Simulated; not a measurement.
## Si₃Sn polymorphs, one row open

The calculation used DFT PBE, scalar-relativistic, plane waves, PAW. Settings: cutoff 420 eV, Γ-centred meshes spaced at most about 0.3 Å⁻¹, and about 0.25 Å⁻¹ or finer for metals (2π included), Gaussian smearing. No spin polarisation.

Temperature and zero-point effects are left out. Rows are sorted by volume; energies count from the lowest form computed. Coordination counts Si atoms around Sn (those within 1.25 times the shortest such distance or 1.15 times the sum of covalent radii; a plus sign parts nearer from farther groups; the shortest distance is added where it is long for a bond). The table shows 5 of 8 forms computed.

```csv
row,form,source,atoms,coordination,V (Å³/atom),gap on mesh (eV),ΔE (meV/atom)
1,P4/mmm,invented,4,Sn 10 from 3.1 Å,18.3,0,?
2,"Cu3Au (L1_2) type, Pm-3m",invented,4,Sn 12 from 3.0 Å,18.6,0,276
3,P4/mmm,invented,4,Sn 4+8,18.6,0,266
4,P-6m2,invented,4,Sn 6+2 from 3.0 Å,19.7,0,18
5,P4/nmm,invented,8,Sn 5,20.7,0,0
```

The cell of row 1:

```cif
data_structure
_symmetry_space_group_name_H-M 'P 1'
_symmetry_Int_Tables_number 1
_cell_length_a 3.2840
_cell_length_b 3.2840
_cell_length_c 6.7770
_cell_angle_alpha 90.000
_cell_angle_beta 90.000
_cell_angle_gamma 90.000
_cell_volume 73.09
loop_
_atom_site_label
_atom_site_type_symbol
_atom_site_fract_x
_atom_site_fract_y
_atom_site_fract_z
_atom_site_occupancy
Si1 Si 0.00000 0.00000 0.00000 1
Si2 Si 0.50000 0.50000 0.18617 1
Si3 Si 0.50000 0.50000 0.81383 1
Sn1 Sn 0.00000 0.00000 0.50000 1
```

Problem. Estimate the missing energy, and say where the row ranks.

Solution. 78 meV/atom, which puts it above row 4 and below row 3. Counting Si atoms around Sn, row 1 has Sn 10 from 3.1 Å and the lowest form (row 5) has Sn 5.

An observed structure of this formula, if there is one, may be missing.

The zero gap of P4/mmm at 18.6 Å³/atom may come from the functional, which often closes small gaps. Cells relaxed within their symmetry can be saddle points. Some structure types and database cells were kept out of the candidates from the start, so a known form may be missing.
